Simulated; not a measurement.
# Polymorphs of TbSi3W2

Method: DFT PBE, scalar-relativistic, plane waves, PAW, and for the lanthanide a 4f-in-core norm-conserving potential. All cells share a 690 eV cutoff and Γ-centred k meshes spaced at most about 0.3 Å⁻¹ (about 0.25 or finer for metals, 2π included). No spin polarisation.

The zero of energy is the elements' standard structures at the same level; no fitted shifts are applied.

Temperature and zero-point effects are left out. The comparison covers the computed candidates alone. These runs have no spin–orbit coupling, which can matter for W.

Invented guesses were relaxed alike, and ends that match in structure were merged. ΔE counts from the first row. Coordination counts Si atoms around Tb and W (those within 1.25 times the shortest such distance or 1.15 times the sum of covalent radii, 1.27 where that leaves under three; a plus sign parts nearer from farther groups). The ends were matched against large subsets of the Crystallography Open Database and the Materials Project, so a missing match doesn't prove that a structure is unreported.

```csv
#,reached from,type and space group,atoms,Å³/atom,coordination,ΔE (meV/atom),gap on mesh (eV),in databases
1,"a relaxed cell, shaken at random and relaxed again",P2_1/m (No. 11),12,17.6,"Tb 7, W 7",0,0.00,no match
2,Sn2GeTe3 type (P-3m1),P-3m1 (No. 164),6,17.6,"Tb 6+2, W 7",14,0.00,no match
3,LaAl2Ag3 type (Cmmm),Cmmm (No. 65),6,17.1,"Tb 6+4, W 6",35,0.00,no match
4,"ErB2Ir3 type (C2/m), changed on relaxing",P6/mmm (No. 191),6,16.9,"Tb 12, W 6",81,0.00,no match
```

The lowest: Space group P2_1/m (No. 11), monoclinic, a = 6.895 Å, b = 4.298 Å, c = 7.123 Å, β = 91.6°. Around Tb lie 7 Si at 2.94–3.01 Å and 6 W at 3.36–3.65 Å; Si on its first site has 4 W at 2.52–2.66 Å, 1 Si at 2.63 Å and 3 Tb at 2.94–2.97 Å; Si on its second site is surrounded by 1 W at 2.49 Å, 3 W at 2.64–2.65 Å, 2 Si at 2.73 Å, 3 Tb at 2.97–3.01 Å and 1 Si at 3.17 Å; around Si on its third site lie 6 W at 2.50–2.72 Å, 3 Si at 2.63–2.73 Å, 1 Tb at 2.98 Å and 1 Si at 3.17 Å; W on its first site is surrounded by 7 Si at 2.52–2.68 Å, 3 W at 2.89–2.95 Å, 1 Tb at 3.36 Å and 2 Tb at 3.65 Å; 1 more site not described. Its energy over the elements is −0.22 eV/atom. Whether it is stable depends on the other phases of the system, which aren't compared here. An observed structure of this formula, if there is one, may be missing.

```
CELL_PARAMETERS angstrom
6.89523 0.00000 0.00000
0.00000 4.29790 0.00000
-0.20345 0.00000 7.12057
ATOMIC_POSITIONS crystal
Tb 0.50387 0.25000 0.24501
Tb 0.49612 0.75000 0.75499
Si 0.74190 0.75000 0.42438
Si 0.75762 0.25000 0.91533
Si 0.25810 0.25000 0.57562
Si 0.24238 0.75000 0.08468
Si 0.92755 0.75000 0.75174
Si 0.07245 0.25000 0.24826
W 0.12854 0.75000 0.43475
W 0.11730 0.25000 0.90093
W 0.87146 0.25000 0.56525
W 0.88270 0.75000 0.09907
```

The second: Space group P-3m1 (No. 164), trigonal, a = 4.253 Å, c = 6.738 Å. Tb is surrounded by 6 Si at 2.96 Å, 2 Si at 3.37 Å and 6 W at 3.54 Å; Si on a site of symmetry 3m has 4 W at 2.53–2.61 Å, 3 Tb at 2.96 Å and 3 Si at 2.99 Å; Si on a site of symmetry -3m is surrounded by 6 W at 2.59 Å, 6 Si at 2.99 Å and 2 Tb at 3.37 Å; around W lie 7 Si at 2.53–2.61 Å, 3 W at 2.95 Å and 3 Tb at 3.54 Å. Counting Si atoms around Tb and W, the first has Tb 7, W 7 and the second has Tb 6+2, W 7. Cells relaxed within their symmetry can be saddle points.

```cif
data_structure
_symmetry_space_group_name_H-M 'P-3m1'
_symmetry_Int_Tables_number 164
_cell_length_a 4.2526
_cell_length_b 4.2526
_cell_length_c 6.7378
_cell_angle_alpha 90.000
_cell_angle_beta 90.000
_cell_angle_gamma 120.000
_cell_volume 105.52
loop_
_atom_site_label
_atom_site_type_symbol
_atom_site_symmetry_multiplicity
_atom_site_Wyckoff_symbol
_atom_site_fract_x
_atom_site_fract_y
_atom_site_fract_z
_atom_site_occupancy
Tb1 Tb 1 b 0.00000 0.00000 0.50000 1
Si1 Si 2 d 0.33333 0.66667 0.25394 1
Si2 Si 1 a 0.00000 0.00000 0.00000 1
W1 W 2 d 0.33333 0.66667 0.87826 1
```

Some candidate types were left out of the draw beforehand, so a known form may be missing.

The lanthanide is trivalent by construction, without f bands, f moments or other valences. The reference runs of the other elements, and any phases without the lanthanide, used 420 eV, which shifts energies against them by under 10 meV/atom. The lanthanide's reference is the lowest of its hcp, dhcp and fcc cells.
